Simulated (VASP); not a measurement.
## InSb (strained zincblende): one r²SCAN single-point calculation in two programs

```cif
data_structure
_symmetry_space_group_name_H-M 'P 1'
_symmetry_Int_Tables_number 1
_cell_length_a 4.6387
_cell_length_b 4.6387
_cell_length_c 4.7539
_cell_angle_alpha 59.175
_cell_angle_beta 59.175
_cell_angle_gamma 58.343
_cell_volume 70.50
loop_
_atom_site_label
_atom_site_type_symbol
_atom_site_fract_x
_atom_site_fract_y
_atom_site_fract_z
_atom_site_occupancy
In1 In 0.00417 0.00417 0.99583 1
Sb1 Sb 0.24583 0.24583 0.25417 1
```

Each program uses its own PAW datasets. VASP's cell holds 18 valence electrons and the unnamed code's 28. The unnamed code's stress includes a Pulay correction; VASP's doesn't.

Cutoffs: 520 eV in VASP, 500 eV in the unnamed code. k meshes: 6×6×6 and 6×6×6.

|  | VASP | unnamed code |
| --- | --- | --- |
| gap between bands v and c | 0.01 eV | 0.01 eV |
| least direct gap | 0.10 eV | 0.09 eV |
| pressure | 0.0 GPa | 0.0 GPa |

Band v is the last that the valence electrons fill when counted band by band, and c is the next. Levels in eV from the top of v, the unnamed code:

| point | v−1 | v | c | c+1 |
| --- | --- | --- | --- | --- |
| Γ | -0.31 | -0.09 | 0.01 | 2.88 |
| X | -2.62 | -2.16 | 1.08 | 1.79 |
| K | -3.23 | -2.06 | 1.70 | 3.78 |
| L | -1.15 | -0.97 | 0.80 | 4.00 |
| W | -3.00 | -2.82 | 3.37 | 4.08 |

VASP:

| point | v−1 | v | c | c+1 |
| --- | --- | --- | --- | --- |
| Γ | -0.31 | -0.09 | 0.01 | 2.87 |
| X | -2.63 | -2.16 | 1.07 | 1.78 |
| K | -3.24 | -2.06 | 1.69 | 3.77 |
| L | -1.15 | -0.98 | 0.79 | 3.99 |
| W | -3.01 | -2.83 | 3.37 | 4.07 |

Cost: the r2SCAN single point behind this (2 atoms in its input) took 3.1 min (wall time) on one MPI rank of Intel Xeon Platinum 8488C. The command was `mpirun -np 1 vasp_std`. The host was shared, so the time is rough.
